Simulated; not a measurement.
CuO:

```xyz
4
Lattice="3.2880 0.0000 0.0000 -1.6440 2.8475 0.0000 0.0000 0.0000 5.3850" Properties=species:S:1:pos:R:3 pbc="T T T"
Cu    1.6440    0.9492    0.0000
Cu    0.0000    1.8983    2.6925
O     1.6440    0.9492    3.3667
O     0.0000    1.8983    0.6742
```

Measurements of this composition are mostly on another form, of space group No. 15.

Base run:

* Program: an electronic-structure code
* Functional: PBE
* Potentials or basis: built-in PAW
* Cutoff: 420 eV (not typed: the program's choice for these potentials)
* k mesh: 9 × 9 × 5
* Occupations: fermi-dirac, width 0.05 eV
* Spin: no spin polarisation
* Hubbard terms: Cu d U = 5 eV

Its results: band gap on the k mesh none (metal or under the smearing width); pressure -6.4 GPa; largest force 0.069 eV/Å.

Question: After a change of settings the same cell gave: band gap on the k mesh none (metal or under the smearing width); pressure -4.0 GPa; largest force 0.069 eV/Å. Which change was it?
A. hubbard terms from Cu d U = 5 eV to Cu d U = 8 eV
B. hubbard terms from Cu d U = 5 eV to Cu d U = 4 eV
C. hubbard terms from Cu d U = 5 eV to none; hubbard projectors from ortho-atomic (the default) to none

Answer: A.

Caveats: the run has no spin polarisation; U without spin polarisation on a metal has little footing.

Wall-clock times with 4 atoms in the input: PBE+U band structure (7 runs), 10 to 14 s each; PBE band structure, 12 s. They ran on 2 threads of Arm Neoverse V1. Launch command: `dft run input.yaml --threads 2 --pin off --max-ram 5632MiB --backend cpu --events-out ev --progress --plain --runs-dir out`. This isn't a like-for-like benchmark. The hosts were shared, so the times are rough. The program was a development build.
